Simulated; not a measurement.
SnSe2: start and end of a relaxation

A trial structure of SnSe2 was built thus: species swapped into a database cell of TiS2 (C2/m, No. 12), with Sn on the Ti sites and Se on the S sites. Its size is a rough estimate.

start.cif

```cif
data_structure
_symmetry_space_group_name_H-M 'C2/m'
_symmetry_Int_Tables_number 12
_cell_length_a 6.4814
_cell_length_b 3.7433
_cell_length_c 9.5277
_cell_angle_alpha 90.000
_cell_angle_beta 102.640
_cell_angle_gamma 90.000
_cell_volume 225.56
loop_
_atom_site_label
_atom_site_type_symbol
_atom_site_symmetry_multiplicity
_atom_site_Wyckoff_symbol
_atom_site_fract_x
_atom_site_fract_y
_atom_site_fract_z
_atom_site_occupancy
Sn1 Sn 2 a 0.00000 0.00000 0.00000 1
Se1 Se 4 i 0.38625 0.00000 0.16477 1
```

Theory: DFT PBE, scalar-relativistic, plane waves, PAW. Cutoff 420 eV, Gaussian smearing, Γ-centred meshes. Cell and atoms relax first on a coarse mesh, the cell is then made exact in the group found at 0.06 to 0.08 Å, and last on a converged mesh; the steps can't lower the symmetry of their start. No spin polarisation.

end.cif

```cif
data_structure
_symmetry_space_group_name_H-M 'C2/m'
_symmetry_Int_Tables_number 12
_cell_length_a 6.7017
_cell_length_b 3.8693
_cell_length_c 8.0848
_cell_angle_alpha 90.000
_cell_angle_beta 105.546
_cell_angle_gamma 90.000
_cell_volume 201.98
loop_
_atom_site_label
_atom_site_type_symbol
_atom_site_symmetry_multiplicity
_atom_site_Wyckoff_symbol
_atom_site_fract_x
_atom_site_fract_y
_atom_site_fract_z
_atom_site_occupancy
Sn1 Sn 2 a 0.00000 0.00000 0.00000 1
Se1 Se 4 i 0.39952 0.00000 0.20471 1
```

The symmetry stays C2/m (No. 12). The volume per atom shrinks by 10.5 %, from 37.6 to 33.7 Å³. The shortest distance goes from 2.65 Å (Sn–Se) to 2.74 Å (Sn–Se).

For SnSe2, the volume per atom is 33.7 Å³. The density is 4.5 g/cm³, the energy over the elements is −0.340 eV/atom and the gap on the 8×8×4 mesh of the 3-atom cell is 0.75 eV.

The zero of energy is the elements' standard structures at the same level; no fitted shifts are applied. The references include grey tin. Whether it is stable depends on the other phases of the system, which aren't compared here.

The last run used Gaussian smearing of 0.02 eV. Weakly bound directions are ill-defined at this level, which has no dispersion term. Kohn–Sham gaps at this level usually fall short of measured ones. The reference form of Se is held partly by dispersion forces, which this level lacks. Symmetry constrained the relaxation, so the result can be a saddle point.

Cost: 3 of the runs behind this (PBE cell relaxation; inputs of 3 atoms) needed 5 to 71 s of wall time each, on one thread of AMD EPYC 9R45 (Zen 5). Launch command: `dft run input.yaml --threads 1 --pin off --max-ram 2560MiB --backend cpu --events-out ev --progress --plain --runs-dir out`. The hosts were shared, so the times are rough. The program was a development build.
